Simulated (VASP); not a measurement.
# PbS: convergence, equation of state

PbS, Fm-3m (no. 225), 2 atoms in the cell. LDA; PAW potentials Pb_d, S (LDA set). VASP 6.6.1.

Wanted: equilibrium volume within 1 %; bulk modulus within 5 %.

What the run is for: equation of state.

Caution: some rows' minima lie outside the volumes run, so their values are extrapolated.

The series start from Plane-wave cutoff (eV): 340; k-point mesh: 7 × 7 × 7; Volumes: 5 from 0.92 to 1.08; Precision mode (PREC): Accurate; Electronic threshold (eV): 1e-6; Aspherical gradient terms in the spheres (LASPH): yes; Start of each volume: each volume from scratch. Each series keeps the choices made before it, and each single choice may use up half of a tolerance. Times cover all steps of a run.

## Plane-wave cutoff (eV)

| Plane-wave cutoff (eV) | Equilibrium volume (Å³/atom) | Bulk modulus (GPa) | Time (s) |
|---|---|---|---|
| 210 | 24.78 | 82.01 | 15 |
| 260 | 25 | 65.06 | 18 |
| 300 | 24.98 | 64.25 | 19 |
| 340 | 24.99 | 64.62 | 31 |
| 390 | 24.98 | 64.35 | 35 |
| 460 | 24.98 | 64.32 | 48 |
| 550 | 24.98 | 64.39 | 54 |
| 690 (reference) | 24.98 | 64.38 | 78 |

Chosen: 260, the loosest value from which every tighter one stays within half of the tolerance.

## k-point mesh

| k-point mesh | Equilibrium volume (Å³/atom) | Bulk modulus (GPa) | Time (s) |
|---|---|---|---|
| 2 × 2 × 2 | 29.06 | 56.89 | 14 |
| 3 × 3 × 3 | 24.55 | 72.17 | 13 |
| 4 × 4 × 4 | 24.85 | 42.56 | 15 |
| 5 × 5 × 5 | 24.93 | 64.12 | 16 |
| 7 × 7 × 7 | 25 | 65.06 | 18 |
| 8 × 8 × 8 | 25.02 | 62.61 | 30 |
| 10 × 10 × 10 (reference) | 25.03 | 63.82 | 43 |

Chosen: 5 × 5 × 5.

## Volumes

| Volumes | Equilibrium volume (Å³/atom) | Bulk modulus (GPa) | Time (s) |
|---|---|---|---|
| 5 from 0.88 to 1.12 | 24.93 | 63.66 | 19 |
| 5 from 0.92 to 1.08 | 24.93 | 64.12 | 16 |
| 7 from 0.91 to 1.09 (reference) | 24.92 | 62.03 | 22 |

Chosen: 7 from 0.91 to 1.09; the one before it in the list is off by more than half of the tolerance.

## Precision mode (PREC)

| Precision mode (PREC) | Equilibrium volume (Å³/atom) | Bulk modulus (GPa) | Time (s) |
|---|---|---|---|
| SingleN | 24.79 | 80.82 | 17 |
| Normal | 24.88 | 67.37 | 16 |
| Accurate (reference) | 24.92 | 62.03 | 22 |

Chosen: Accurate; the one before it in the list is off by more than half of the tolerance.

## Electronic threshold (eV)

| Electronic threshold (eV) | Equilibrium volume (Å³/atom) | Bulk modulus (GPa) | Time (s) |
|---|---|---|---|
| 0.001 | 24.92 | 62.02 | 19 |
| 0.0001 | 24.92 | 62.02 | 19 |
| 1e-5 | 24.92 | 62.03 | 20 |
| 1e-6 | 24.92 | 62.03 | 22 |
| 1e-7 (reference) | 24.92 | 62.03 | 21 |

Chosen: 0.001.

## Aspherical gradient terms in the spheres (LASPH)

| Aspherical gradient terms in the spheres (LASPH) | Equilibrium volume (Å³/atom) | Bulk modulus (GPa) | Time (s) |
|---|---|---|---|
| no | 24.92 | 62.02 | 15 |
| yes (reference) | 24.92 | 62.02 | 19 |

Chosen: no.

## Start of each volume

| Start of each volume | Equilibrium volume (Å³/atom) | Bulk modulus (GPa) | Time (s) |
|---|---|---|---|
| each volume from scratch | 24.92 | 62.02 | 15 |
| orbitals of the volume before (WAVECAR) | 24.92 | 62.08 | 11 |

Chosen: orbitals of the volume before (WAVECAR); it saves 3.3 s of 15.

## All choices together

| Input | Equilibrium volume (Å³/atom) | Bulk modulus (GPa) |
|---|---|---|
| the program's defaults (naive) | 24.84 | 59.91 |
| chosen settings | 24.92 | 62.08 |
| reference settings throughout | 25.01 | 63.67 |

The tolerance is met.

## The input

INCAR:
```
SYSTEM = PbS
GGA = CA
ISMEAR = 0
SIGMA = 0.03
LWAVE = .True.
LCHARG = .False.
ISIF = 2
NSW = 0
PREC = Accurate
LASPH = .False.
LREAL = .False.
ALGO = Normal
EDIFF = 0.001
NELM = 120
GGA_COMPAT = .False.
ENCUT = 260
EFERMI = MIDGAP
```

KPOINTS:
```
Automatic mesh
0
Gamma
  5 5 5
  0 0 0
```

POSCAR.step1:
```
PbS
1.0
    0.0000000000      2.8739662903      2.8739662903
    2.8739662903      0.0000000000      2.8739662903
    2.8739662903      2.8739662903      0.0000000000
Pb S
1 1
Direct
    0.0000000000      0.0000000000      0.0000000000
    0.5000000000      0.5000000000      0.5000000000
```

POSCAR.step2:
```
PbS
1.0
    0.0000000000      2.9052075019      2.9052075019
    2.9052075019      0.0000000000      2.9052075019
    2.9052075019      2.9052075019      0.0000000000
Pb S
1 1
Direct
    0.0000000000      0.0000000000      0.0000000000
    0.5000000000      0.5000000000      0.5000000000
```

POSCAR.step3:
```
PbS
1.0
    0.0000000000      2.9357908810      2.9357908810
    2.9357908810      0.0000000000      2.9357908810
    2.9357908810      2.9357908810      0.0000000000
Pb S
1 1
Direct
    0.0000000000      0.0000000000      0.0000000000
    0.5000000000      0.5000000000      0.5000000000
```

POSCAR.step4:
```
PbS
1.0
    0.0000000000      2.9657500000      2.9657500000
    2.9657500000      0.0000000000      2.9657500000
    2.9657500000      2.9657500000      0.0000000000
Pb S
1 1
Direct
    0.0000000000      0.0000000000      0.0000000000
    0.5000000000      0.5000000000      0.5000000000
```

POSCAR.step5:
```
PbS
1.0
    0.0000000000      2.9951157712      2.9951157712
    2.9951157712      0.0000000000      2.9951157712
    2.9951157712      2.9951157712      0.0000000000
Pb S
1 1
Direct
    0.0000000000      0.0000000000      0.0000000000
    0.5000000000      0.5000000000      0.5000000000
```

POSCAR.step6:
```
PbS
1.0
    0.0000000000      3.0239167281      3.0239167281
    3.0239167281      0.0000000000      3.0239167281
    3.0239167281      3.0239167281      0.0000000000
Pb S
1 1
Direct
    0.0000000000      0.0000000000      0.0000000000
    0.5000000000      0.5000000000      0.5000000000
```

POSCAR.step7:
```
PbS
1.0
    0.0000000000      3.0521792702      3.0521792702
    3.0521792702      0.0000000000      3.0521792702
    3.0521792702      3.0521792702      0.0000000000
Pb S
1 1
Direct
    0.0000000000      0.0000000000      0.0000000000
    0.5000000000      0.5000000000      0.5000000000
```

Commands (each step's output is kept before the next begins):
```
cat potpaw_LDA.64/Pb_d/POTCAR potpaw_LDA.64/S/POTCAR > POTCAR
cp POSCAR.step1 POSCAR
mpirun -np 1 vasp_std > vasp.out
cp POSCAR.step2 POSCAR
mpirun -np 1 vasp_std > vasp.out
cp POSCAR.step3 POSCAR
mpirun -np 1 vasp_std > vasp.out
cp POSCAR.step4 POSCAR
mpirun -np 1 vasp_std > vasp.out
cp POSCAR.step5 POSCAR
mpirun -np 1 vasp_std > vasp.out
cp POSCAR.step6 POSCAR
mpirun -np 1 vasp_std > vasp.out
cp POSCAR.step7 POSCAR
mpirun -np 1 vasp_std > vasp.out
```

The chosen input took VASP 6.6.1 11 s on 1 core (Intel Xeon Platinum 8488C (Sapphire Rapids)), a shared host.

## An input that fails: cutoff far too low, on coarse grids (PREC = Low)

It runs to its end, but against the unchanged starting input it is off by 0.97 % in the equilibrium volume, 349 % in the bulk modulus.

Changes against the starting input:
```
(all steps)
- PREC = Accurate
- NELM = 120
- ENCUT = 340
+ PREC = Low
+ NELM = 56
+ ENCUT = 160
```
